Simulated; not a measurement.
The elements of this relaxed trial crystal are hidden behind letters.

```
lattice vectors (Å)
   5.1349    0.0000    0.0000
   0.0000    5.1349    0.0000
   0.0000    0.0000    5.1349
fractional positions
X 0.0000 0.0000 0.0000
Z 0.5000 0.0000 0.5000
Z 0.5000 0.5000 0.0000
Z 0.0000 0.5000 0.5000
Q 0.7508 0.2492 0.7508
Q 0.2492 0.2492 0.2492
Q 0.7508 0.7508 0.2492
Q 0.2492 0.7508 0.7508
Q 0.2492 0.7508 0.2492
Q 0.7508 0.7508 0.7508
Q 0.2492 0.2492 0.7508
Q 0.7508 0.2492 0.2492
```

The calculation used DFT PBE, scalar-relativistic, plane waves, PAW. The final run on the 12-atom cell used 420 eV, a Γ-centred 6×6×6 mesh, 0.02 eV smearing and no spin polarisation.

| Property | Result |
| --- | --- |
| Space group | Pm-3m (No. 221) |
| Conventional cell | a = 5.135 Å |
| Volume per atom | 11.28 Å³ |
| Density | 8.13 g/cm³ |
| Energy over the elements | −1.839 eV/atom |
| Gap on the 6×6×6 mesh of the 12-atom cell | 0.64 eV |

Energies are uncorrected and count from the elements' standard states at the same level.

Question: X is a d-block element of period 6, Z is a p-block element of period 5 and Q is a p-block element of period 2. Which elements are they?

Answer: X = Hf, Z = Sn, Q = O, so the formula is HfSn3O8. Density times volume gives a mean mass of 8.13 × 11.28/1.6605 = 55.2 u per atom, and this set has 55.2 u. Around Hf lie 8 O at 2.22 Å; Sn is surrounded by 8 O at 2.23 Å; O is surrounded by 1 Hf at 2.22 Å, 3 Sn at 2.23 Å and 6 O at 2.56–2.58 Å. Other sets within the hints have nearly the same mass, so mass alone doesn't settle it; this one was computed.

Spin–orbit coupling, which can matter for Hf, is left out. Kohn–Sham gaps at this level usually fall short of measured ones. Symmetry constrained the relaxation, so the result can be a saddle point.

Wall times with 12 atoms in the input, where recorded: PBE single point, 14 s; PBE cell relaxation (2 runs), 56 s to 2.4 min each. They ran on one thread of Intel Xeon at 2.5 GHz (Skylake/Cascade Lake). Launch command: `dft run input.yaml --threads 1 --pin off --max-ram 2560MiB --backend cpu --events-out ev --progress --plain --runs-dir out`. The times give a sense of scale, and aren't a controlled comparison. The hosts were shared, and the program was a development build.
